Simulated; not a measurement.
# Ti2Cd: relaxed-ion elastic tensor

Level of theory: DFT PBE, scalar-relativistic, plane waves, PAW. Cutoff 420 eV, 18×18×18 k-points (Γ-centred), Gaussian smearing of 0.10 eV. No spin polarisation.

Relaxed structure:
```
CELL_PARAMETERS angstrom
-1.43255 1.43255 6.75566
1.43255 -1.43255 6.75566
1.43255 1.43255 -6.75566
ATOMIC_POSITIONS crystal
Ti 0.32250 0.32250 0.00000
Ti 0.67750 0.67750 0.00000
Cd 0.00000 0.00000 0.00000
```

The cell was found by a structure search, and a cell as deposited in COD relaxes into it. In a metal, frequencies and elastic constants depend on the k mesh and the smearing, soft modes and shear constants most.

(1) Give the relaxed-ion elastic constants (GPa, Voigt order xx yy zz yz xz xy, on the Cartesian axes of the cell above).

(2) Is the crystal stable against homogeneous strain?

Answers

(1)
```
190.7  25.4  64.0   0.0   0.0   0.0
 25.4 190.7  64.0   0.0   0.0   0.0
 64.0  64.0 128.5   0.0   0.0   0.0
  0.0   0.0   0.0  63.5   0.0   0.0
  0.0   0.0   0.0   0.0  63.5   0.0
  0.0   0.0   0.0   0.0   0.0   5.2
```

(2) Too close to call: the least eigenvalue is 5.2 GPa, within what the k mesh leaves open in a metal.

Cost: the PBE elastic-constant run behind this (3 atoms in its input) needed 47 min on one thread of Arm Neoverse V1, with a peak memory of 2 GiB. Command: `dft run input.yaml --threads 1 --pin off --max-ram 2560MiB --backend cpu --events-out ev --progress --plain --runs-dir out`. The host was shared, so the time is rough. The program was a development build.
